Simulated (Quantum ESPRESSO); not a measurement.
AlRu:

```
Al Ru
1.0
     2.85071    0.00000    0.00000
     0.00000    2.85071    0.00000
     0.00000    0.00000    3.86603
Al Ru
1 1
Direct
  0.50000 0.50000 0.50000
  0.00000 0.00000 0.00000
```

The cell was built by a generator and needn't be a form met in nature.

- Program: Quantum ESPRESSO 7.5
- Task: single point
- Functional: PBE
- Potentials or basis: SSSP 1.3 efficiency PBE
- Cutoff: 816 eV
- Density cutoff: 5987 eV
- k mesh: 9 × 9 × 7
- Occupations: fermi-dirac, width 0.05 eV
- Spin: no spin polarisation

On this cell: pressure -17.2 GPa; largest force under 0.003 eV/Å; band gap on the k mesh none (metal or under the smearing width).

The same run follows on a disturbed copy (atoms moved at random, drawn with an rms of 0.05 Å):

```
Al Ru
1.0
     2.85071    0.00000    0.00000
     0.00000    2.85071    0.00000
     0.00000    0.00000    3.86603
Al Ru
1 1
Direct
  0.48583 0.51548 0.51057
  0.00472 0.00884 0.01386
```

Task: What does the disturbed cell give?

Result: The energy (extrapolated to zero smearing) moves by +1.7 meV/atom; pressure -17.1 GPa; largest force 0.119 eV/Å; band gap on the k mesh none (metal or under the smearing width).

Forces on the atoms (eV/Å):
```
Al   0.105 -0.037  0.043
Ru  -0.105  0.037 -0.043
```

Stress tensor (GPa, compression positive):
```
-13.04  -0.04   0.05
 -0.04 -13.02  -0.02
  0.05  -0.02 -25.33
```

Caveats: so large a pressure means that the cell lies far from this level's equilibrium, or that cutoff or potentials fall short (some runs).

Cost: of two timed runs behind this (PBE single point; inputs of 2 atoms), the shorter took 35 s of wall time and the longer 2.2 min, on one thread of Arm Neoverse V1. Launch command of the longer: `OMP_NUM_THREADS=1 pw.x -in pw.in > pw.out`. The hosts were shared with other jobs, which can slow a run.
